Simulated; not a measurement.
Computed with an electronic-structure code, DFT PBE, scalar-relativistic, plane waves, PAW. Cutoff 420 eV, Γ-centred meshes of about 0.25 Å⁻¹ or finer for metals and 0.3 Å⁻¹ for insulators (2π included), Gaussian smearing. No spin polarisation.

This relaxed Hf4H3 cell comes from a structure search over trial cells.

Space group P-42m (No. 111). a = 4.597 Å, b = 4.597 Å, c = 4.690 Å, α = 90.00°, β = 90.00°, γ = 90.00°
```csv
atom,site,symmetry,x,y,z
Hf,4n,..m,0.2561,0.2561,0.2607
H,1a,-42m,0.0000,0.0000,0.0000
H,1c,-42m,0.0000,0.0000,0.5000
H,1d,-42m,0.5000,0.5000,0.0000
```

**Question.** Does it survive phonon and random-displacement tests?

**Answer.** As far as tested, yes. The phonons on a 2×2×2 q mesh of the computed 7-atom cell show no imaginary mode. (Phonon run: 8×8×8 k mesh, Gaussian smearing of 0.10 eV.) After random moves of the atoms it relaxes back. The optical modes at Γ run from 103 to 1361 cm⁻¹, and the highest mode on the mesh lies at 1372 cm⁻¹. Around Hf lie 3 H at 2.00–2.07 Å and 10 Hf at 3.17–3.33 Å; around H on its first site lie 4 Hf at 2.07 Å and 2 H at 2.34 Å; H on its second site is surrounded by 4 Hf at 2.01 Å and 2 H at 2.34 Å; around H on its third site lie 4 Hf at 2.00 Å.

Spin–orbit coupling, which can matter for Hf, is left out. Phonons of metals hang on the k mesh and the smearing.

Wall time of the runs, where recorded: PBE cell relaxation (7 atoms), 73 s on one thread; PBE phonon run, 14 min on 3 threads. They ran on AMD EPYC 9R45 (Zen 5). The times give a sense of scale, and aren't a controlled comparison. The hosts were shared with other jobs. The program was a development build.
